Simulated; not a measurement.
# Si$_{3}$Bi, a known structure type with other elements, at an estimated volume

```
Bi Si
1.0
     2.98767    5.17479    0.00000
    -2.98767    5.17479    0.00000
     0.00000   -3.44986    5.49038
Bi Si
2 6
Direct
  0.16670 0.16670 0.50010
  0.83330 0.83330 0.49990
  0.42200 0.07850 0.24150
  0.74100 0.42200 0.24150
  0.07850 0.74100 0.24150
  0.57800 0.92150 0.75850
  0.25900 0.57800 0.75850
  0.92150 0.25900 0.75850
```

Method: PBEsol, no spin polarisation; PAW, plane waves to 420 eV, 6×6×6 Γ-centred mesh, gaussian occupations (width 0.028 eV), atoms fixed.

(1) Which atom feels the largest force, and which way?

(2) Is there a gap?

(3) What does the stress say?

(4) Is it stable against the elements?

(5) Which element gives electrons and which takes them?

Origin: a known structure type with other elements, at an estimated volume, so it need not be a known compound. Caveats: atoms or cell far from equilibrium.

Results:

(1) The largest is on Si4 (and as large on other atoms): 5.48 eV/Å, components (-1.15, -3.10, -4.37). It makes 142° with the line to a nearest neighbour, Bi2 at 2.42 Å, pointing away from it.

(2) It is a metal, with about 4.5 states/eV a cell as the mean within 0.25 eV of the Fermi level, mostly Si p (75 %).

(3) The pressure is 23.5 GPa (compression positive), so with the atoms held at these fractions the cell would first expand; the forces are large, so a full relaxation may end otherwise. The principal stresses 19.7, 25.3, 25.3 GPa differ, so its shape would change too.

(4) 1.85 eV an atom against the elements' usual phases (free molecules for gases, crystals otherwise, with no correction for O₂ or N₂), so at this geometry it isn't bound against them. Relaxing would lower it.

(5) Bader charges in e: Si +0.16, Bi -0.49. In the mean Si gives up most and Bi takes most.

Run time: the run behind this (8 atoms in its input) took 1.7 min of wall time on one thread (processor not recorded). The program was a development build.
